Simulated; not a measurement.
# GeSi: the cell at several levels of theory, part 2 of 3

The system is a free-standing honeycomb monolayer of GeSi, a generated structure that needn't be the ground state.

Plane waves. The steps go on from the part before.

### 3 Relaxation with r2SCAN

It starts from the cell of step 2.

input.yaml

```yaml
crystal:
  lattice:
    - [3.9400554952, 0.0, 0.0]
    - [-1.9700277476, 3.4121881511, 0.0]
    - [0.0, 0.0, 24.6]
  atoms:
    - { symbol: Ge, position: [0.3333333333, 0.6666666667, 0.3215663917] }
    - { symbol: Si, position: [0.6666666667, 0.3333333333, 0.3451002749] }
  periodic: [true, true, false]
kpoints:
  mp_grid: { grid: [6, 6, 1] }
hamiltonian:
  xc: r2scan
scf:
  occupations: { method: fermi_dirac, width: 0.02 }
relax:
  f_tol: 0.005
  cell: {}
```

Output:

```text
Engine: dft, x86_64-unknown-linux-gnu
Pseudopotentials: kind: paw
Pseudopotential: Ge, paw, valence charge 14, recommended cutoff 500 eV (meta_gga), Ge.paw
Pseudopotential: Si, paw, valence charge 4, recommended cutoff 500 eV (meta_gga), Si.paw
Functional definition: r2SCAN
  parameter k0 = 0.174
  parameter k1 = 0.065
  parameter a1 = 4.9479
  exchange = r2scan_x(k0 = k0, k1 = k1, a1 = a1)
  correlation = r2scan_c
Crystal: 2 atoms, lattice volume = 330.728 Å³
Basis set: ecut = 500 eV, 8387 PW (Γ), exchange–correlation on 120×120×720 points (64 copies of the dense FFT grid, shifted against one another)
Bands: 13, of which v1, the nominal top of the filled ones, is band 9 counted from 1 (8 counted from 0)
Symmetry: 6 space group operations
Space group: P3m1 (ITA 156), of the structure as read, at distance tolerance 6.9e-5 Å
k-points: 7 of 36 (time reversal used)
Non-local potential: Ge, projectors of the file, l = 0: 2, l = 1: 2, l = 2: 3, l = 3: 1
Non-local potential: Si, projectors of the file, l = 0: 2, l = 1: 2, l = 2: 2
PAW form: soft (Blöchl's): semilocal exchange-correlation on the pseudo side does not see the compensation charge
PAW frozen core: Ge, regenerated for the run's functional (the file was generated under x = pbe(κ = 0.804, μ = 0.2195149727645171), c = pbe(β = 0.06672455060314922))
PAW frozen core: Si, regenerated for the run's functional (the file was generated under x = pbe(κ = 0.804, μ = 0.2195149727645171), c = pbe(β = 0.06672455060314922))
PAW one-centre angular grid: Ge, 590 points (default); XC on 160 Gauss nodes
PAW one-centre angular grid: Si, 302 points (default); XC on 160 Gauss nodes
Initial density: superposition of atomic densities (neutral atoms: chi_scale 0, normalization atom), corrected by the library's trained network
Initial wavefunctions: pseudopotential atomic-orbital guess
Functional: x = r2scan, c = r2scan; τ floored in thin density (d = 2e-4 eV/Å³)
SCF iter   1: F=—  HF=-4940.610183 eV  |F-HF|=—  |Δ(HF+E_count)|=         —  Δρ=2.72e-3  dr2=5.79e-2  dr2_τ=5.97e-3  ethr=1.77e-3  ⟨swp⟩=10.3  Hψ=784  notcnv=0
preconditioner: auto → LDOS  [insulator: Δε(μ)=0.132 eV  Ē_g=9.014 eV  σ=0.020 eV  W_gap=0.93  n_scr=12 (ndim 8)  ℏωp=5.8 eV  f_vac=0.794  D(μ)=0.38/eV (n_scr^D=2)  ε∞_Penn≈1.4  β→1.0]
SCF iter   2: F=—  HF=-4940.636517 eV  |F-HF|=—  |Δ(HF+E_count)|=   2.63e-2  Δρ=3.39e-3  dr2=1.24e-1  dr2_τ=3.51e-4  ethr=3.21e-4  ⟨swp⟩=4.4  Hψ=290  notcnv=0
SCF iter   3: F=—  HF=-4940.611318 eV  |F-HF|=—  |Δ(HF+E_count)|=   2.52e-2  Δρ=6.88e-4  dr2=4.74e-3  dr2_τ=1.99e-6  ethr=3.21e-4  ⟨swp⟩=4.0  Hψ=227  notcnv=0
SCF iter   4: F=—  HF=-4940.610620 eV  |F-HF|=—  |Δ(HF+E_count)|=   6.98e-4  Δρ=1.31e-4  dr2=5.21e-5  dr2_τ=4.10e-7  ethr=2.63e-5  ⟨swp⟩=3.4  Hψ=197  notcnv=0
SCF iter   5: F=—  HF=-4940.610622 eV  |F-HF|=—  |Δ(HF+E_count)|=   1.47e-6  Δρ=3.59e-5  dr2=8.31e-6  dr2_τ=4.75e-8  ethr=2.89e-7  ⟨swp⟩=3.3  Hψ=235  notcnv=0
SCF iter   6: F=—  HF=-4940.610625 eV  |F-HF|=—  |Δ(HF+E_count)|=   2.98e-6  Δρ=2.61e-5  dr2=5.68e-6  dr2_τ=1.49e-8  ethr=4.62e-8  ⟨swp⟩=2.0  Hψ=159  notcnv=0
SCF iter   7: F=—  HF=-4940.610625 eV  |F-HF|=—  |Δ(HF+E_count)|=   5.13e-8  Δρ=8.35e-6  dr2=5.24e-7  dr2_τ=1.36e-9  ethr=3.16e-8  ⟨swp⟩=2.1  Hψ=119  notcnv=0
SCF iter   8: F=-4940.610625 eV  HF=-4940.610625 eV  |F-HF|=1.75e-8  |Δ(HF+E_count)|=   1.11e-7  Δρ=3.17e-6  dr2=7.15e-8  dr2_τ=2.10e-10  ethr=5.56e-10  ⟨swp⟩=6.7  Hψ=390  notcnv=0
SCF 1 converged in 8 iterations: F = -4940.610625 eV  dr2 = 7.15e-8
relax step   1: F+E_penalty+E_count = -4940.61062496 eV  Δ(F+E_penalty+E_count) = +0.000e0 eV  max|allowed force component| = 2.178e-1 eV/Å  Δτ_max = 0.0000 Å  P = -0.909 N/m  Ω = 330.728 Å³  fix = [c, alpha, beta]  reactions: c -0.000 N/m  (8 SCF iters, dr2 threshold 1.00e-7 eV, accepted)
Crystal: 2 atoms, lattice volume = 328.156 Å³
Basis set: ecut = 500 eV, 8315 PW (Γ), exchange–correlation on 120×120×720 points (64 copies of the dense FFT grid, shifted against one another)
Initial density: handed on by an earlier stage of this run
Initial wavefunctions: those handed on with the density
iter 1 solved again at ethr=2.07e-6 eV; its pass at ethr=3.10e-3 eV (dr2=3.73e-4 eV) is discarded
SCF iter   1: F=—  HF=-4940.618061 eV  |F-HF|=—  |Δ(HF+E_count)|=         —  Δρ=4.16e-4  dr2=3.67e-4  dr2_τ=1.06e-3  ethr=2.07e-6  ⟨swp⟩=3.4  Hψ=814  notcnv=0
preconditioner: auto → LDOS  [metal: Δε(μ)=0.028 eV  Ē_g=9.099 eV  σ=0.020 eV  W_gap=0.34  n_scr=12 (ndim 8)  ℏωp=5.8 eV  f_vac=0.790  D(μ)=2.46/eV (n_scr^D=8)  β→1.0]
SCF iter   2: F=—  HF=-4940.620255 eV  |F-HF|=—  |Δ(HF+E_count)|=   2.19e-3  Δρ=1.88e-4  dr2=1.71e-4  dr2_τ=2.32e-6  ethr=2.04e-6  ⟨swp⟩=3.0  Hψ=219  notcnv=0
SCF iter   3: F=—  HF=-4940.620250 eV  |F-HF|=—  |Δ(HF+E_count)|=   4.59e-6  Δρ=5.90e-5  dr2=1.88e-5  dr2_τ=9.89e-8  ethr=9.51e-7  ⟨swp⟩=3.0  Hψ=192  notcnv=0
SCF iter   4: F=—  HF=-4940.620253 eV  |F-HF|=—  |Δ(HF+E_count)|=   3.07e-6  Δρ=2.29e-5  dr2=1.94e-6  dr2_τ=2.60e-8  ethr=1.05e-7  ⟨swp⟩=2.1  Hψ=161  notcnv=0
SCF iter   5: F=—  HF=-4940.620254 eV  |F-HF|=—  |Δ(HF+E_count)|=   5.06e-7  Δρ=1.30e-5  dr2=1.08e-6  dr2_τ=4.94e-9  ethr=1.08e-8  ⟨swp⟩=3.0  Hψ=172  notcnv=0
SCF iter   6: F=—  HF=-4940.620254 eV  |F-HF|=—  |Δ(HF+E_count)|=   1.27e-7  Δρ=5.39e-6  dr2=2.09e-7  dr2_τ=4.36e-10  ethr=6.00e-9  ⟨swp⟩=2.1  Hψ=165  notcnv=0
SCF iter   7: F=-4940.620254 eV  HF=-4940.620254 eV  |F-HF|=7.70e-9  |Δ(HF+E_count)|=   2.11e-8  Δρ=1.61e-6  dr2=1.96e-8  dr2_τ=3.90e-11  ethr=1.11e-9  ⟨swp⟩=5.9  Hψ=350  notcnv=0
SCF 2 converged in 7 iterations: F = -4940.620254 eV  dr2 = 1.96e-8
relax step   2: F+E_penalty+E_count = -4940.62025358 eV  Δ(F+E_penalty+E_count) = -9.629e-3 eV  max|allowed force component| = 1.088e-1 eV/Å  Δτ_max = 0.0155 Å  P = -0.473 N/m  Ω = 328.156 Å³  energy of the carried Pulay correction = +6.215e-5 eV  fix = [c, alpha, beta]  reactions: c -0.000 N/m  (7 SCF iters, dr2 threshold 2.00e-7 eV, accepted)
Crystal: 2 atoms, lattice volume = 325.319 Å³
Basis set: ecut = 500 eV, 8279 PW (Γ), exchange–correlation on 120×120×720 points (64 copies of the dense FFT grid, shifted against one another)
iter 1 solved again at ethr=2.34e-6 eV; its pass at ethr=3.10e-3 eV (dr2=4.21e-4 eV) is discarded
SCF iter   1: F=—  HF=-4940.621567 eV  |F-HF|=—  |Δ(HF+E_count)|=         —  Δρ=4.25e-4  dr2=4.21e-4  dr2_τ=1.04e-3  ethr=2.34e-6  ⟨swp⟩=3.6  Hψ=780  notcnv=0
preconditioner: auto → LDOS  [metal: Δε(μ)=0.031 eV  Ē_g=9.185 eV  σ=0.020 eV  W_gap=0.37  n_scr=12 (ndim 8)  ℏωp=5.8 eV  f_vac=0.791  D(μ)=2.40/eV (n_scr^D=8)  β→1.0]
SCF iter   2: F=—  HF=-4940.623674 eV  |F-HF|=—  |Δ(HF+E_count)|=   2.11e-3  Δρ=1.96e-4  dr2=1.86e-4  dr2_τ=2.59e-6  ethr=2.34e-6  ⟨swp⟩=2.9  Hψ=216  notcnv=0
SCF iter   3: F=—  HF=-4940.623668 eV  |F-HF|=—  |Δ(HF+E_count)|=   5.83e-6  Δρ=6.09e-5  dr2=2.09e-5  dr2_τ=1.10e-7  ethr=1.03e-6  ⟨swp⟩=2.9  Hψ=189  notcnv=0
SCF iter   4: F=—  HF=-4940.623671 eV  |F-HF|=—  |Δ(HF+E_count)|=   2.42e-6  Δρ=2.47e-5  dr2=2.21e-6  dr2_τ=2.82e-8  ethr=1.16e-7  ⟨swp⟩=2.4  Hψ=172  notcnv=0
SCF iter   5: F=—  HF=-4940.623671 eV  |F-HF|=—  |Δ(HF+E_count)|=   3.87e-7  Δρ=1.33e-5  dr2=1.10e-6  dr2_τ=5.37e-9  ethr=1.23e-8  ⟨swp⟩=2.9  Hψ=167  notcnv=0
SCF iter   6: F=-4940.623671 eV  HF=-4940.623671 eV  |F-HF|=2.74e-8  |Δ(HF+E_count)|=   8.17e-8  Δρ=5.06e-6  dr2=1.78e-7  dr2_τ=5.09e-10  ethr=1.11e-9  ⟨swp⟩=4.9  Hψ=457  notcnv=0
SCF 3 converged in 6 iterations: F = -4940.623671 eV  dr2 = 1.78e-7
relax step   3: F+E_penalty+E_count = -4940.62367093 eV  Δ(F+E_penalty+E_count) = -3.417e-3 eV  max|allowed force component| = 8.778e-3 eV/Å  Δτ_max = 0.0151 Å  P = +0.037 N/m  Ω = 325.319 Å³  energy of the carried Pulay correction = +1.313e-4 eV  fix = [c, alpha, beta]  reactions: c +0.000 N/m  (6 SCF iters, dr2 threshold 2.00e-7 eV, accepted)
Crystal: 2 atoms, lattice volume = 325.653 Å³
iter 1 solved again at ethr=9.21e-8 eV; its pass at ethr=3.10e-3 eV (dr2=1.66e-5 eV) is discarded
SCF iter   1: F=—  HF=-4940.623640 eV  |F-HF|=—  |Δ(HF+E_count)|=         —  Δρ=5.88e-5  dr2=1.54e-5  dr2_τ=1.80e-5  ethr=9.21e-8  ⟨swp⟩=4.0  Hψ=744  notcnv=0
preconditioner: auto → LDOS  [metal: Δε(μ)=0.031 eV  Ē_g=9.179 eV  σ=0.020 eV  W_gap=0.37  n_scr=12 (ndim 8)  ℏωp=5.8 eV  f_vac=0.791  D(μ)=2.39/eV (n_scr^D=8)  β→1.0]
SCF iter   2: F=—  HF=-4940.623677 eV  |F-HF|=—  |Δ(HF+E_count)|=   3.68e-5  Δρ=1.81e-5  dr2=1.20e-6  dr2_τ=2.11e-8  ethr=8.54e-8  ⟨swp⟩=2.0  Hψ=140  notcnv=0
SCF iter   3: F=—  HF=-4940.623700 eV  |F-HF|=—  |Δ(HF+E_count)|=   2.36e-5  Δρ=5.03e-6  dr2=1.92e-7  dr2_τ=2.37e-9  ethr=6.66e-9  ⟨swp⟩=3.4  Hψ=174  notcnv=0
SCF iter   4: F=—  HF=-4940.623700 eV  |F-HF|=—  |Δ(HF+E_count)|=   1.60e-7  Δρ=1.71e-6  dr2=3.22e-8  dr2_τ=1.93e-10  ethr=1.06e-9  ⟨swp⟩=2.6  Hψ=134  notcnv=0
SCF iter   5: F=-4940.623700 eV  HF=-4940.623700 eV  |F-HF|=2.70e-9  |Δ(HF+E_count)|=   2.78e-8  Δρ=6.03e-7  dr2=3.53e-9  dr2_τ=1.33e-11  ethr=2.68e-11  ⟨swp⟩=4.9  Hψ=464  notcnv=0
SCF 4 converged in 5 iterations: F = -4940.623700 eV  dr2 = 3.53e-9
relax step   4: F+E_penalty+E_count = -4940.62370025 eV  Δ(F+E_penalty+E_count) = -2.932e-5 eV  max|allowed force component| = 1.245e-3 eV/Å  Δτ_max = 0.0022 Å  P = +0.000 N/m  Ω = 325.653 Å³  energy of the carried Pulay correction = +1.231e-4 eV  fix = [c, alpha, beta]  reactions: c +0.000 N/m  (5 SCF iters, dr2 threshold 4.82e-9 eV, accepted)
Initial wavefunctions: pseudopotential atomic-orbital guess (no wavefunctions were taken with the density)
iter 1 solved again at ethr=6.98e-7 eV; its pass at ethr=3.10e-3 eV (dr2=1.26e-4 eV) is discarded
SCF iter   1: F=—  HF=-4940.623544 eV  |F-HF|=—  |Δ(HF+E_count)|=         —  Δρ=4.67e-6  dr2=2.00e-8  dr2_τ=4.14e-8  ethr=6.98e-7  ⟨swp⟩=4.7  Hψ=1137  notcnv=0
eigensolver tolerance schedule: the retry pair's looser diagonalisation over-reported the residual by 6288.56 of it (diagonalisation noise at an unbounded share of the residual, at the tolerance the schedule requests for it); recorded, not acted on — ethr = c·dr2/N_el stays at c = 1.0e-1
preconditioner: auto → LDOS  [metal: Δε(μ)=0.032 eV  Ē_g=9.182 eV  σ=0.020 eV  W_gap=0.38  n_scr=12 (ndim 8)  ℏωp=5.8 eV  f_vac=0.791  D(μ)=2.38/eV (n_scr^D=8)  β→1.0]
SCF iter   2: F=—  HF=-4940.623580 eV  |F-HF|=—  |Δ(HF+E_count)|=   3.60e-5  Δρ=8.94e-7  dr2=2.29e-9  dr2_τ=8.66e-11  ethr=1.11e-10  ⟨swp⟩=5.1  Hψ=288  notcnv=0
SCF iter   3: F=—  HF=-4940.623580 eV  |F-HF|=—  |Δ(HF+E_count)|=   2.20e-9  Δρ=4.24e-7  dr2=5.98e-10  dr2_τ=3.87e-12  ethr=1.27e-11  ⟨swp⟩=2.3  Hψ=161  notcnv=0
SCF iter   4: F=—  HF=-4940.623580 eV  |F-HF|=—  |Δ(HF+E_count)|=  1.49e-10  Δρ=1.42e-7  dr2=2.07e-10  dr2_τ=7.54e-13  ethr=3.32e-12  ⟨swp⟩=3.0  Hψ=180  notcnv=0
SCF iter   5: F=—  HF=-4940.623580 eV  |F-HF|=—  |Δ(HF+E_count)|=  2.73e-10  Δρ=9.28e-8  dr2=4.93e-11  dr2_τ=2.49e-13  ethr=1.15e-12  ⟨swp⟩=2.3  Hψ=138  notcnv=0
SCF iter   6: F=-4940.623580 eV  HF=-4940.623580 eV  |F-HF|=3.73e-11  |Δ(HF+E_count)|=  7.37e-11  Δρ=2.45e-8  dr2=4.93e-12  dr2_τ=2.40e-14  ethr=1.00e-12  ⟨swp⟩=10.4  Hψ=607  notcnv=0
SCF 5 converged in 6 iterations: F = -4940.623580 eV  dr2 = 4.93e-12
relax step   5: F+E_penalty+E_count = -4940.62357974 eV  Δ(F+E_penalty+E_count) = +1.205e-4 eV  max|allowed force component| = 1.246e-3 eV/Å  Δτ_max = 0.0000 Å  P = -0.001 N/m  Ω = 325.653 Å³  fix = [c, alpha, beta]  reactions: c -0.000 N/m  stress off target by 5.31e-4 N/m on what of the cell is left free  SCF on the basis re-selected at this cell (its energy is not comparable with the rows above)  (6 SCF iters)
basis re-selected at this cell: Δ(F+E_penalty+E_count) = +1.205e-4 eV, ΔP = -0.001 N/m vs the last step (what re-selecting the basis moved, of the pressure what is left beyond the Pulay correction that the steps carried, after the strain that the cell walked since its last selection, with what the two solves' SCF thresholds leave and, on support functions, any second-order correction that the steps lacked; it is no measure of the basis error at this ecutwfc). This SCF's stress stands 5.31e-4 N/m from its target on what of the cell is left free (relax.cell.stress_2d_tol is 5.00e-2 N/m) and its largest allowed force component is 1.25e-3 eV/Å (relax.f_tol is 5.00e-3 eV/Å): within both
SCF converged after 6 iterations
Free energy (F): -4940.623580 eV
Harris-Foulkes:  -4940.623580 eV  (|F-HF|=3.73e-11)
Internal energy: -4940.620825 eV  (E = F + TS)
E sigma→0 (E₀):  -4940.622203 eV
Entropy (-TS):   -0.002754 eV (-1.377 meV/atom)
Fermi energy:    -4.643677 eV
--- Per-component energies (eV) ---
  E_band       = -376.563917
  E_kinetic    = 149.210614
  E_local      = -14801.665789  (includes V_loc(G=0)·N_el)
  E_nonlocal   = 444.767382
  E_hartree    = 7133.977848
  E_xc         = -119.002378
  E_vxc        = -115.854624  (∫ρ·V_xc dr)
  E_paw        = -2552.930546  (= ΣΔE_a)
  E_vpaw       = -327.100751  (= ΣTr[D̂ρ^β])
  E_aug_tail   = 0.000021  (compensation charges beyond the density's cutoff)
  E_vtau       = 6.123311  (kinetic-family band-sum trace: ∫τ·v_τ [+ j·A + Jᵃ·Aᵃ] dr)
  E_ewald      = 4806.184221
  E_core_change = -1.162199  (= ΣΔE_core)
  E_smearing   = -0.002754  (= −TS)
  E_closure    = -0.000000  (closes the sum)
  Σ components = -4940.623580   (vs F -4940.623580, Δ=0.00e0)
--- Forces (eV/Å), atoms counted from 1 ---
  atom   1  Ge     0.00000000    -0.00000000     0.00124540
  atom   2  Si     0.00000000     0.00000000    -0.00124689
  max |Σ_I F_I| component: 1.49e-6 eV/Å
--- 2D stress c σ (N/m, compression-positive) ---
       -0.000531       0.000000      -0.000000
        0.000000      -0.000531       0.000000
       -0.000000       0.000000      -0.000000
  P = ½ c Tr σ = -0.0005 N/m
--- Band table (eV; the first three rows and the last of 7) ---
  k-point 0: bands = ["-29.7261", "-29.6995", "-29.6995", "-29.6693", "-29.6693", "-16.6819", "-8.1043", "-5.7207", "-5.7207", "-3.0839", "-1.7873", "-1.0139", "-1.0139"]
  k-point 1: bands = ["-29.7242", "-29.7005", "-29.6988", "-29.6697", "-29.6672", "-16.3467", "-8.3233", "-7.3542", "-6.2699", "-2.2740", "-1.6676", "-0.1595", "0.1659"]
  k-point 2: bands = ["-29.7207", "-29.7025", "-29.6979", "-29.6704", "-29.6626", "-15.3885", "-10.7969", "-7.0309", "-6.6796", "-3.0742", "-2.3728", "0.4011", "1.4588"]
  k-point 6: bands = ["-29.7169", "-29.7030", "-29.6990", "-29.6671", "-29.6635", "-13.6836", "-12.7709", "-9.2266", "-4.6596", "-4.6277", "-0.0529", "1.9022", "2.2635"]
  the weakly bound empty levels are not read free of the cell's end (no_gap_told)
--- Relaxed structure (4 steps of the walk, 4 accepted, 1 SCFs on fresh bases) ---
  F+E_penalty+E_count = -4940.62357974 eV   max|allowed force component| = 1.246e-3 eV/Å   (the final SCF, on the basis selected at the relaxed cell)
  cell:  # Å, volume = 325.6533 Å³
    - [3.909713089902344, 2.926092726465277e-34, -7.523750281861906e-81]
    - [-1.954856544951172, 3.3859108573639833, 1.1628895535074287e-80]
    - [-4.6975038082841744e-80, 5.671689048909324e-80, 24.6]
  atoms:
    - { symbol: Ge, position: [0.33333333333333337, 0.6666666666666667, 0.3228975122986703] }
    - { symbol: Si, position: [0.6666666666666666, 0.3333333333333333, 0.34376915430132976] }
```

Run time: 17 s. Hardware: 1 × NVIDIA H100 80GB HBM3 with 2 threads of AMD EPYC 7R13 (Zen 3), shared host; peak host memory 1.4 GiB.

The path of the relaxation:

```
step  energy change (meV/atom)  largest force (eV/Å)  area (Å²/atom)
   1                       0.0                0.2178           6.722
   2                      -4.8                0.1088           6.670
   3                      -6.5                0.0088           6.612
   4                      -6.5                0.0012           6.619
   5                      -6.5                0.0012           6.619
```

The table lists every geometry solved, with passes on a fresh basis, whose energies don't compare exactly with the rows above.

|  | before | after | change |
| --- | --- | --- | --- |
| a (Å) | 3.940 | 3.910 | -0.77 % |
| area (Å²/atom) | 6.722 | 6.619 | -1.53 % |
| shortest distance (Å) | 2.347 | 2.315 | -1.38 % |
| thickness (Å) | 0.579 | 0.513 | -0.065 Å |

(Continued in part 3 of 3.)
